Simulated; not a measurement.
Computed with DFT PBE, scalar-relativistic, plane waves, PAW. All cells share a 420 eV cutoff and Γ-centred k meshes spaced about 0.3 Å⁻¹ or finer (0.25 for metals, 2π included). Collinear spin where magnetic atoms keep a moment.

These are static total energies at zero pressure.

Two relaxed structures of Fe₃N₂:

A. (ferromagnetic moments up to 1.4 μB)

```
CELL_PARAMETERS angstrom
3.80591 0.00000 0.00000
0.00000 3.80591 0.00000
0.00000 0.00000 3.56592
ATOMIC_POSITIONS crystal
Fe 0.00000 0.50000 0.50000
Fe 0.50000 0.00000 0.50000
Fe 0.00000 0.00000 0.00000
N 0.00000 0.50000 0.00000
N 0.50000 0.00000 0.00000
```

B. (ferromagnetic moments up to 2.7 μB)

```
CELL_PARAMETERS angstrom
2.92772 0.00000 0.00000
-1.46386 2.53548 0.00000
0.00000 0.00000 6.28238
ATOMIC_POSITIONS crystal
Fe 0.00000 0.00000 0.00000
Fe 0.33333 0.66667 0.66918
Fe 0.66667 0.33333 0.33082
N 0.33333 0.66667 0.22147
N 0.66667 0.33333 0.77853
```

Question: Which would you expect to be lower, and how large is the difference?

Answer: B is lower, by 23 meV/atom. A has space group P4/mmm (No. 123), 10.3 Å³/atom and no gap on its mesh; B has space group P-3m1 (No. 164), 9.3 Å³/atom and no gap. Counting N atoms around Fe (those within 1.25 times the shortest such distance or 1.15 times the sum of covalent radii; a slash parts the counts of unlike sites), A has Fe 2/4 and B has Fe 3/6. The denser one is the lower, and pressure would at first widen the difference. Even the lower one lies +0.18 eV/atom against the reference forms of the elements (uncorrected), so neither is stable at this level. In A, Fe on a site of symmetry mmm has 2 N at 1.78 Å; Fe on a site of symmetry 4/mmm has 4 N at 1.90 Å; N is surrounded by 2 Fe at 1.78 Å and 2 Fe at 1.90 Å. In B, Fe on a site of symmetry -3m has 6 N at 2.19 Å; Fe on a site of symmetry 3m is surrounded by 3 N at 1.82 Å; N is surrounded by 3 Fe at 1.82 Å and 3 Fe at 2.19 Å. Both come from trial cells of a structure search, whose lowest cell (R32, 8.7 Å³/atom) lies 95 meV/atom below the lower of the two.

For metals, differences of a few meV/atom aren't resolved. Another magnetic order may lie lower. Cells relaxed within their symmetry can be saddle points. Some structure types and database cells were kept out of the candidates from the start, so a known form may be missing.

Timing: 3 of the runs behind this (PBE cell relaxation; inputs of 5 atoms) took 4.7 to 6.2 min of wall time each, on one thread of Arm Neoverse V1. Launch command: `dft run input.yaml --threads 1 --pin off --max-ram 2560MiB --backend cpu --events-out ev --progress --plain --runs-dir out`. The hosts were shared, so the times are rough. The program was a development build.
